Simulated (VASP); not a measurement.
# CsCl in VASP: one cell, several levels of theory

CsCl in the rocksalt structure, under -1.3 % biaxial strain in x and y, free along z is computed at one geometry. Runs: PBE, r2SCAN. The results are then set beside those of the unnamed code for the same cell. This is a trial cell built on a prototype, not taken from a measured structure, and it needn't be the compound's ground state.

Code: VASP 6.6.1. PAW datasets, plane waves. Computed, not measured; no magnetism was allowed, and the structure may never have been made.

## (1) The structure to begin with

The cell comes from an earlier relaxation with r2SCAN in another program, then strained, with the atoms relaxed again.

It is tetragonal, I4/mmm (No. 139); a = 4.887 Å, c = 7.031 Å in the conventional setting, 41.98 Å³ an atom. Near Cs stand 6 Cl at 3.46–3.52 Å; near Cl stand 6 Cs at 3.46–3.52 Å.

The structure in full:

Space group I4/mmm (No. 139). a = 4.887 Å, b = 4.887 Å, c = 7.031 Å, α = 90.00°, β = 90.00°, γ = 90.00°
```
atom  site  symmetry       x       y       z
  Cs    2a     4/mmm  0.0000  0.0000  0.0000
  Cl    2b     4/mmm  0.5000  0.5000  0.0000
```

## (2) PBE

Input file INCAR:

```
ENCUT = 520.000000
SIGMA = 0.020000
EDIFF = 1.00e-07
GGA = PE
PREC = Accurate
IBRION = -1
ISIF = 2
ISMEAR = -1
NBANDS = 15
NELM = 120
NSW = 0
LASPH = .TRUE.
LCHARG = .FALSE.
LWAVE = .FALSE.
LREAL = .FALSE.
```

Input file KPOINTS:

```
KPOINTS created by Atomic Simulation Environment
0
Gamma
6 6 6
0 0 0
```

Input file KPOINTS_OPT:

```
special points
6
Reciprocal
0.0000000000 0.0000000000 0.0000000000 1
0.5000000000 0.0000000000 0.5000000000 1
0.6250000000 0.2500000000 0.6250000000 1
0.3750000000 0.3750000000 0.7500000000 1
0.5000000000 0.5000000000 0.5000000000 1
0.5000000000 0.2500000000 0.7500000000 1
```

Input file POSCAR:

```
Cs Cl
 1.0000000000000000
     0.0000000000000000    3.4553590948999999    3.5157281155000000
     3.4553590948999999    0.0000000000000000    3.5157281155000000
     3.4553590948999999    3.4553590948999999    0.0000000000000000
 Cs  Cl
   1   1
Cartesian
  0.0000000000000000  0.0000000000000000  0.0000000000000000
  3.4553590948999995  3.4553590948999995  3.5157281154999995
```

Potentials: the recommended PBE PAW datasets, 16 valence electrons in the neutral cell.

Launch:

```sh
> mpirun -np 1 vasp_std
```

Printed to the terminal (iteration lines stand in OSZICAR):

```text
POSCAR found type information on POSCAR CsCl
 POSCAR found :  2 types and       2 ions
 LDA part: xc-table for (Slater+PW92), standard interpolation
 POSCAR, INCAR and KPOINTS ok, starting setup
 FFT: planning ... GRIDC
 FFT: planning ... GRID_SOFT
 FFT: planning ... GRID
 WAVECAR not read
 entering main loop
 Start KPOINTS_OPT (optional k-point list driver)
k-point batch [1-6\6]
```

OSZICAR:

```text
N       E                     dE             d eps       ncg     rms          rms(c)
DAV:   1     0.949377631356E+02    0.94938E+02   -0.65883E+03   900   0.898E+02
DAV:   2     0.127619807394E+01   -0.93662E+02   -0.84756E+02  1339   0.160E+02
DAV:   3    -0.697323552914E+01   -0.82494E+01   -0.82037E+01  1180   0.512E+01
DAV:   4    -0.705980225536E+01   -0.86567E-01   -0.86553E-01  1075   0.642E+00
DAV:   5    -0.706090736703E+01   -0.11051E-02   -0.11051E-02  1222   0.747E-01    0.249E+00
DAV:   6    -0.663621816795E+01    0.42469E+00   -0.58010E-01  1096   0.391E+00    0.178E+00
DAV:   7    -0.660607576550E+01    0.30142E-01   -0.17475E-01  1167   0.204E+00    0.117E+00
DAV:   8    -0.662174105618E+01   -0.15665E-01   -0.19297E-02   928   0.895E-01    0.219E-01
DAV:   9    -0.662314116898E+01   -0.14001E-02   -0.37396E-03  1110   0.311E-01    0.129E-01
DAV:  10    -0.662411314099E+01   -0.97197E-03   -0.83085E-04   900   0.184E-01    0.293E-02
DAV:  11    -0.662414922575E+01   -0.36085E-04   -0.53144E-05  1124   0.463E-02    0.101E-02
DAV:  12    -0.662415806050E+01   -0.88348E-05   -0.14605E-05   921   0.260E-02    0.204E-03
DAV:  13    -0.662415827561E+01   -0.21511E-06   -0.25314E-07  1193   0.316E-03    0.193E-03
DAV:  14    -0.662415838237E+01   -0.10676E-06   -0.23883E-07   962   0.303E-03    0.274E-04
DAV:  15    -0.662415835284E+01    0.29523E-07   -0.85387E-09   758   0.685E-04
   1 F= -.66241584E+01 E0= -.66241584E+01  d E =-.121832E-10
       N       E                     dE             ncg
DAV:   1     0.899910101600E+03   -0.23670E+04      180
DAV:   2     0.356440060970E+03   -0.54347E+03      252
DAV:   3     0.313711174257E+03   -0.42729E+02      236
DAV:   4     0.313280174410E+03   -0.43100E+00      208
DAV:   5     0.313274772156E+03   -0.54023E-02      250
DAV:   6     0.313274663387E+03   -0.10877E-03      208
DAV:   7     0.313274660828E+03   -0.25587E-05      250
DAV:   8     0.313274660773E+03   -0.55874E-07      146
```

The lines after F= are the extra pass for the points of KPOINTS_OPT, at fixed density; their E is not a total energy.

OUTCAR, selected sections:

```text
k-points           NKPTS =     30   k-points in BZ     NKDIM =     30   number of bands    NBANDS=     15

   NELECT =      16.0000    total number of electrons

   dimension x,y,z NGX =    40 NGY =   40 NGZ =   36
   dimension x,y,z NGXF=    80 NGYF=   80 NGZF=   72

  energy-cutoff  :      520.00
  volume of cell :       83.95
      direct lattice vectors                 reciprocal lattice vectors
     0.000000000  3.455359095  3.515728115    -0.144702761  0.144702761  0.142218051
     3.455359095  0.000000000  3.515728115     0.144702761 -0.144702761  0.142218051
     3.455359095  3.455359095  0.000000000     0.144702761  0.144702761 -0.142218051

 k-points in reciprocal lattice and weights: KPOINTS created by Atomic Simulation Env
   0.00000000  0.00000000  0.00000000       0.005
   0.16666667  0.00000000  0.00000000       0.037
   0.33333333  0.00000000  0.00000000       0.037
   0.50000000  0.00000000  0.00000000       0.019
   0.16666667  0.16666667  0.00000000       0.009
   0.33333333  0.16666667  0.00000000       0.037
   0.50000000  0.16666667  0.00000000       0.037
  -0.33333333  0.16666667  0.00000000       0.037
[... 22 more k-points ...]

 E-fermi :  -0.9924

 k-point     1 :       0.0000    0.0000    0.0000
  band No.  band energies     occupation
      1     -20.3716      2.00000
      2     -13.3762      2.00000
      3      -7.0880      2.00000
      4      -7.0880      2.00000
      5      -7.0809      2.00000
      6      -1.5168      2.00000
      7      -1.4820      2.00000
      8      -1.4820      2.00000
      9       3.5117      0.00000
     10       5.5087      0.00000
     11       5.6039      0.00000
     12       5.6039      0.00000
     13       6.4573      0.00000
     14       6.5503      0.00000
     15       9.4169      0.00000

 k-point     2 :       0.1667    0.0000    0.0000
  band No.  band energies     occupation
      1     -20.3621      2.00000
      2     -13.3932      2.00000
      3      -7.1144      2.00000
      4      -7.0886      2.00000
      5      -7.0884      2.00000
      6      -1.6865      2.00000
      7      -1.5985      2.00000
      8      -1.5851      2.00000
      9       4.0938      0.00000
     10       5.4653      0.00000
     11       5.8562      0.00000
     12       5.9098      0.00000
     13       6.8559      0.00000
     14       6.9607      0.00000
     15      10.3422      0.00000

 k-point     3 :       0.3333    0.0000    0.0000
  band No.  band energies     occupation
      1     -20.3430      2.00000
      2     -13.4273      2.00000
      3      -7.1721      2.00000
      4      -7.0979      2.00000
      5      -7.0894      2.00000
      6      -2.0073      2.00000
      7      -1.7785      2.00000
      8      -1.7759      2.00000
      9       5.2404      0.00000
     10       5.7056      0.00000
     11       6.6775      0.00000
     12       6.7180      0.00000
     13       7.8853      0.00000
     14       8.0096      0.00000
     15      10.6068      0.00000

 k-point     4 :       0.5000    0.0000    0.0000
  band No.  band energies     occupation
      1     -20.3333      2.00000
      2     -13.4444      2.00000
      3      -7.2009      2.00000
      4      -7.1024      2.00000
      5      -7.0896      2.00000
      6      -2.1470      2.00000
      7      -1.8696      2.00000
      8      -1.8590      2.00000
      9       5.5394      0.00000
     10       6.4189      0.00000
     11       7.2958      0.00000
     12       7.3410      0.00000
     13       9.1384      0.00000
     14       9.2419      0.00000
     15       9.4879      0.00000

 k-point     5 :       0.1667    0.1667    0.0000
  band No.  band energies     occupation
      1     -20.3598      2.00000
      2     -13.3909      2.00000
      3      -7.1305      2.00000
      4      -7.1305      2.00000
      5      -7.0939      2.00000
      6      -1.8321      2.00000
      7      -1.4876      2.00000
      8      -1.4876      2.00000
      9       4.1751      0.00000
     10       4.9900      0.00000
     11       6.2296      0.00000
     12       6.2296      0.00000
     13       6.7469      0.00000
     14       7.1859      0.00000
     15      10.5570      0.00000

 k-point     6 :       0.3333    0.1667    0.0000
  band No.  band energies     occupation
      1     -20.3446      2.00000
      2     -13.4089      2.00000
      3      -7.1932      2.00000
      4      -7.1526      2.00000
      5      -7.1466      2.00000
      6      -1.9326      2.00000
      7      -1.6251      2.00000
      8      -1.5847      2.00000
      9       4.8971      0.00000
     10       5.0878      0.00000
     11       6.8510      0.00000
     12       6.9875      0.00000
     13       7.3790      0.00000
     14       7.9167      0.00000
     15      10.7030      0.00000

 k-point     7 :       0.5000    0.1667    0.0000
  band No.  band energies     occupation
      1     -20.3316      2.00000
      2     -13.4292      2.00000
      3      -7.2616      2.00000
      4      -7.1708      2.00000
      5      -7.1333      2.00000
      6      -1.9753      2.00000
      7      -1.7664      2.00000
      8      -1.7654      2.00000
      9       5.3607      0.00000
     10       6.0221      0.00000
     11       7.2230      0.00000
     12       7.5599      0.00000
     13       8.6645      0.00000
     14       8.6939      0.00000
     15       9.1766      0.00000

 k-point     8 :      -0.3333    0.1667    0.0000
  band No.  band energies     occupation
      1     -20.3339      2.00000
      2     -13.4315      2.00000
      3      -7.2538      2.00000
      4      -7.1559      2.00000
      5      -7.0911      2.00000
      6      -2.0546      2.00000
      7      -1.8554      2.00000
      8      -1.6376      2.00000
      9       5.4786      0.00000
     10       5.7962      0.00000
     11       6.9897      0.00000
     12       7.0114      0.00000
     13       8.6023      0.00000
     14       8.7572      0.00000
     15       9.5182      0.00000

 k-point     9 :      -0.1667    0.1667    0.0000
  band No.  band energies     occupation
      1     -20.3492      2.00000
      2     -13.4134      2.00000
      3      -7.1745      2.00000
      4      -7.1209      2.00000
      5      -7.0685      2.00000
      6      -1.9302      2.00000
      7      -1.7706      2.00000
      8      -1.5404      2.00000
      9       4.7544      0.00000
     10       5.3240      0.00000
     11       6.1929      0.00000
     12       6.6504      0.00000
     13       7.3253      0.00000
     14       7.8118      0.00000
     15      11.0144      0.00000

 k-point    10 :       0.3333    0.3333    0.0000
  band No.  band energies     occupation
      1     -20.3372      2.00000
      2     -13.3947      2.00000
      3      -7.3258      2.00000
      4      -7.2151      2.00000
      5      -7.2151      2.00000
      6      -1.7896      2.00000
      7      -1.4739      2.00000
      8      -1.4739      2.00000
      9       4.2982      0.00000
     10       5.2823      0.00000
     11       7.2144      0.00000
     12       7.7965      0.00000
     13       7.7965      0.00000
     14       7.9137      0.00000
     15      10.0241      0.00000

 k-point    11 :       0.5000    0.3333    0.0000
  band No.  band energies     occupation
      1     -20.3281      2.00000
      2     -13.3987      2.00000
      3      -7.4366      2.00000
      4      -7.2350      2.00000
      5      -7.2170      2.00000
      6      -1.6388      2.00000
      7      -1.5779      2.00000
      8      -1.5598      2.00000
      9       4.4406      0.00000
     10       6.0970      0.00000
     11       7.1665      0.00000
     12       7.7270      0.00000
     13       8.4382      0.00000
     14       8.5482      0.00000
     15       9.1685      0.00000

 k-point    12 :      -0.3333    0.3333    0.0000
  band No.  band energies     occupation
      1     -20.3265      2.00000
      2     -13.4171      2.00000
      3      -7.3989      2.00000
      4      -7.2109      2.00000
      5      -7.1562      2.00000
      6      -1.8863      2.00000
      7      -1.7472      2.00000
      8      -1.5323      2.00000
      9       5.2302      0.00000
     10       6.1159      0.00000
     11       6.8376      0.00000
     12       7.7533      0.00000
     13       8.1406      0.00000
     14       8.5984      0.00000
     15      10.4658      0.00000

[... the tables of k-points 13 to 30 left out ...]

  Total        0.5017602      0.5017602      0.2338913      0.0000000      0.0000000      0.0000000
  in kB        9.5758013      9.5758013      4.4636797      0.0000000      0.0000000      0.0000000
  external PRESSURE =       7.8717608 kB  Pullay stress =       0.0000000 kB

 POSITION                                       TOTAL-FORCE (eV/Angst)
 -----------------------------------------------------------------------------------
      0.00000      0.00000      0.00000        -0.000000      0.000000     -0.000000
      3.45536      3.45536      3.51573         0.000000      0.000000      0.000000
 -----------------------------------------------------------------------------------
    total drift:                                0.000000     -0.000000      0.000000

  FREE ENERGIE OF THE ION-ELECTRON SYSTEM (eV)
  ---------------------------------------------------
  free  energy   TOTEN  =        -6.6241583528 eV

  energy  without entropy=       -6.6241583528  energy(sigma->0) =       -6.62415835
```

Hardware: 1 MPI rank of Intel Xeon Platinum 8488C, shared host.

The levels at the points of KPOINTS_OPT are read from vasprun.xml.

Near the gap, in eV above the top of the last filled band v; c is the band after it:

```csv
point,v−1,v,c,c+1
Γ,-0.03,-0.03,4.96,6.96
X,0.00,0.00,5.46,7.42
U,-0.20,-0.02,6.18,7.98
K,-0.20,-0.07,6.22,7.99
L,-0.42,-0.41,6.99,7.87
W,-0.07,-0.03,6.89,6.92
```

PBE gives an indirect gap of 4.96 eV, from X to Γ; the least direct gap is 4.99 eV. The pressure is 0.79 GPa; the forces vanish within 0.01 eV/Å.

(Part 1 of 2 ends here.)

Wall times with 2 atoms in the input: PBE single point, 56 s; r2SCAN single point, 2.2 min. They ran on one MPI rank of Intel Xeon Platinum 8488C. This isn't a like-for-like benchmark. The machines were shared, so the times are rough.
